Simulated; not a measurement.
All numbers below come from an electronic-structure code, DFT PBE, scalar-relativistic, plane waves, PAW. All cells share a 420 eV cutoff and Γ-centred k meshes spaced at most about 0.3 Å⁻¹ (about 0.25 or finer for metals, 2π included). No spin polarisation.

Each guess is relaxed in cell and atoms at zero pressure, on a coarse mesh first where it starts far from rest and then on a converged one. The steps can't lower the symmetry of the start, but it can rise. Energies are static (0 K, no zero-point motion).

Two unrelaxed guesses for In2SbAs:

A.

Space group P-4m2 (No. 115). a = 4.203 Å, b = 4.203 Å, c = 5.944 Å, α = 90.00°, β = 90.00°, γ = 90.00°
```
atom  site  symmetry       x       y       z
  In    2g      2mm. 0.5000  0.0000  0.7500
  Sb    1a      -4m2  0.0000  0.0000  0.0000
  As    1c      -4m2  0.5000  0.5000  0.5000
```

B.

Space group P-6m2 (No. 187). a = 4.484 Å, b = 4.484 Å, c = 7.398 Å, α = 90.00°, β = 90.00°, γ = 120.00°
| atom | site | symmetry | x | y | z |
| --- | --- | --- | --- | --- | --- |
| In | 1d | -6m2 | 0.3333 | 0.6667 | 0.5000 |
| In | 1a | -6m2 | 0.0000 | 0.0000 | 0.0000 |
| Sb | 1b | -6m2 | 0.0000 | 0.0000 | 0.5000 |
| As | 1f | -6m2 | 0.6667 | 0.3333 | 0.5000 |

Question: Which guess leads to the lower structure, and by how much?

Answer: A ends lower, by 0.59 eV/atom. A: P-4m2 at 26.2 Å³/atom → P-4m2 at 33.0 Å³/atom; B: P-6m2 at 32.2 Å³/atom → P-6m2 at 36.5 Å³/atom. Counting As or Sb atoms around In (for each partner element, those within 1.25 times its shortest distance or 1.15 times the sum of covalent radii, where it is the nearest in units of that sum or under 1.3; a slash parts the counts of unlike sites), the end of A has In 4 and the end of B has In 2/6. End of A. Conventional cell: a = 4.533 Å, c = 6.417 Å. Around In lie 2 As at 2.72 Å and 2 Sb at 2.84 Å; Sb is surrounded by 4 In at 2.84 Å; As has 4 In at 2.72 Å. End of B. Conventional cell: a = 5.334 Å, c = 5.929 Å. In on its first site has 3 As at 3.08 Å and 3 Sb at 3.08 Å; around Sb lie 5 In at 2.96–3.08 Å and 3 As at 3.08 Å; As has 3 In at 3.08 Å and 3 Sb at 3.08 Å; 1 more site not described.

Ends held by symmetry can be saddle points. Spin–orbit coupling, which can matter for Sb, is left out.
